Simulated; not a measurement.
**What DFT gives for TiSnPd**

```yaml
crystal:
  lattice:
    - [6.93430, 0.00000, 0.00000]
    - [-3.46715, 6.00528, 0.00000]
    - [0.00000, 0.00000, 3.88544]
  atoms:
    - { symbol: Pd, position: [0.25850, 0.00000, 0.50000] }
    - { symbol: Pd, position: [0.74150, 0.74150, 0.50000] }
    - { symbol: Pd, position: [0.00000, 0.25850, 0.50000] }
    - { symbol: Ti, position: [0.58630, 0.00000, 0.00000] }
    - { symbol: Ti, position: [0.41370, 0.41370, 0.00000] }
    - { symbol: Ti, position: [0.00000, 0.58630, 0.00000] }
    - { symbol: Sn, position: [0.33333, 0.66667, 0.50000] }
    - { symbol: Sn, position: [0.66667, 0.33333, 0.50000] }
    - { symbol: Sn, position: [0.00000, 0.00000, 0.00000] }
```

Single point with PBE, no spin polarisation. Cutoff 420 eV, PAW datasets, 4×4×7 Γ-centred k mesh, cold filling (width 0.0538 eV).

- Charges: Bader charges in e: Ti +1.24, Sn -0.59 to +0.08, Pd -0.87. In the mean Ti gives up most and Pd takes most.
- Electronic structure: It is a metal, with about 5.5 states/eV a cell as the mean within 0.25 eV of the Fermi level, mostly Ti d (70 %), Pd d (13 %) and Sn p (13 %).
- Contacts: Pd–Sn at 2.61 Å: least valence density 0.41 e/Å³ and ELF 0.30 there. Ti–Sn at 2.85 Å: least valence density 0.23 e/Å³ and ELF 0.24 there. Pd–Ti at 2.99 Å: least valence density 0.19 e/Å³ and ELF 0.24 there. These are pseudo-fields; inside the PAW spheres they differ from the all-electron ones.
- Stress: The pressure is 4.4 GPa (compression positive), so with the atoms held at these fractions the cell would first expand.

Origin: a known structure type with other elements, at an estimated volume, so it need not be a known compound.

Timing: the run behind this (9 atoms in its input) took 2.7 min of wall time on one thread (processor not recorded). The program was a development build.
